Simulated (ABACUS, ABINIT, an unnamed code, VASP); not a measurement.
## PtSe: 4 runs at one level of theory

```
CELL_PARAMETERS angstrom
0.00000 3.03745 3.03745
3.03745 0.00000 3.03745
3.03745 3.03745 0.00000
ATOMIC_POSITIONS crystal
Pt 0.00245 0.99969 0.00145
Se 0.24274 0.24209 0.26587
```

The cell comes from a database or a generator and needn't be the stable form of this composition.

Atoms were shifted at random by some hundredths of an Å from the given cell, which wasn't relaxed again for these runs.

Alike in all runs: task single point; functional PBE; k mesh 8 × 8 × 8; occupations fermi-dirac, width 0.05 eV; no spin polarisation; no spin-orbit coupling. A missing gap at this level doesn't show that the real crystal is a metal. Pressure is positive in compression and, in plane waves, holds the error of the finite cutoff, which the unnamed code's Pulay term estimates and takes out.

```csv
program and potentials,plane-wave cutoff (eV),notes,band gap (eV),pressure (GPa),largest force (eV/Å),energy over the undisturbed cell (meV/atom)
"ABACUS, PseudoDojo NC SR 0.4.1 PBE standard, plane waves",1184,17 valence electrons an atom on average,no gap,-11.07,0.110,1.44
"unnamed code, unnamed-code PAW (earlier soft set)",420,17 valence electrons an atom on average; Pulay term of +0.03 GPa included,no gap,-11.04,0.104,1.43
"VASP, PBE PAW files Pt, Se, 520 eV",520,8 valence electrons an atom on average,no gap,-11.06,0.107,-
"ABINIT, JTH PAW PBE v2.0",435,8 valence electrons an atom on average,no gap,-10.86,0.120,1.66
```

Force on atom 1 (Pt), eV/Å:

```
                                  program and potentials      x      y       z
ABACUS, PseudoDojo NC SR 0.4.1 PBE standard, plane waves  0.042  0.031  -0.097
                  unnamed, unnamed-code PAW (earlier soft set)  0.039  0.030  -0.092
                      VASP, PBE PAW files Pt, Se, 520 eV  0.041  0.031  -0.094
                                ABINIT, JTH PAW PBE v2.0  0.046  0.035  -0.105
```

None finds a gap. The pressure spans -11.07 (ABACUS, PseudoDojo NC SR 0.4.1 PBE standard, plane waves) to -10.86 GPa (ABINIT, JTH PAW PBE v2.0). The cell lies far from this level's equilibrium.

The functional is the same throughout but for its coding, so the spread measures potentials, basis and numerics; runs on potential files found faulty are left out.

Run times:

- unnamed code: 21 s of wall time on 1 thread of an Intel Xeon at 2.3 GHz, started by `dft run input.yaml --threads 1 --pin off --max-ram 3584MiB --backend cpu --events-out ev --progress --plain --runs-dir out`.
- ABACUS: on 4 cores (one MPI rank each) of an Intel Xeon Platinum 8259CL (Skylake/Cascade Lake), started by `OMP_NUM_THREADS=1 mpirun -np 4 abacus > log`.
- VASP: on 1 core of an AMD EPYC 9R45 (Zen 5), started by `mpirun -np 1 vasp_std > vasp.out`.
- ABINIT: on 1 thread of an Arm Neoverse V2, started by `abinit run.abi > log 2>&1`.

Time is that of a single run on a host shared with other jobs, which can slow it. A run may also have computed things that aren't shown. The unnamed code was a development build.
